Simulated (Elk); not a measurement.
# Core levels through a slab: Ag (110), 3 layers

The slab, cut from the fcc crystal, was relaxed on PAW files and then solved with all electrons:

```
Ag
1.0
     2.93339    0.00000    0.00000
     0.00000    4.14844    0.00000
     0.00000    0.00000   15.93340
Ag
3
Direct
  0.00000 0.00000 0.41121
  0.50000 0.50000 0.50000
  0.00000 0.00000 0.58879
```

Computed with Elk 11.2.3 (with local patches); functional PBE, scalar-relativistic. Settings: a Γ-centred 12×9×1 k mesh, Fermi–Dirac smearing of 0.08 eV, R·Kmax = 7, lmax = 8, sphere radii Ag 2.56 bohr, no spin polarisation. Methods: all-electron APW+lo with Dirac cores.

The cell is 1×1, so reconstructions are forbidden, and in slabs of four or five layers the relaxations can be far larger than at a real surface. Elk's basis wasn't converged run by run.

Kohn–Sham Ag 3d5/2 levels count as depth below the Fermi level.

```json
{"atom": "Ag1", "height (Å)": "0.00", "level (eV)": "352.38", "sphere charge (e)": "45.764"}
{"atom": "Ag2", "height (Å)": "1.41", "level (eV)": "352.68", "sphere charge (e)": "45.807"}
```

Question: What work function follows from the Coulomb potential in the vacuum?

Answer: 4.38 eV.

Question: With half a 3d5/2 hole on the outer or on the middle atom of every cell, what is the shift of the outer atom?

Answer: -0.11 eV (transition-state eigenvalues; 365.82 against 365.93 eV), where the ground-state levels alone give -0.30 eV. The difference, +0.19 eV, is the final state's part, for a whole layer of holes. The hole is shared by both spins, which puts the absolute values above those of a spin-polarised hole, and the one-sided hole has no dipole correction.

Timing: 4 timed runs behind this (inputs of 2 to 3 atoms) took 8.5 to 35 s of wall time each, on 2 threads of Intel Xeon 6975P-C (Granite Rapids). Launch command: `OMP_NUM_THREADS=2 elk`. The hosts were shared, so the times are rough.
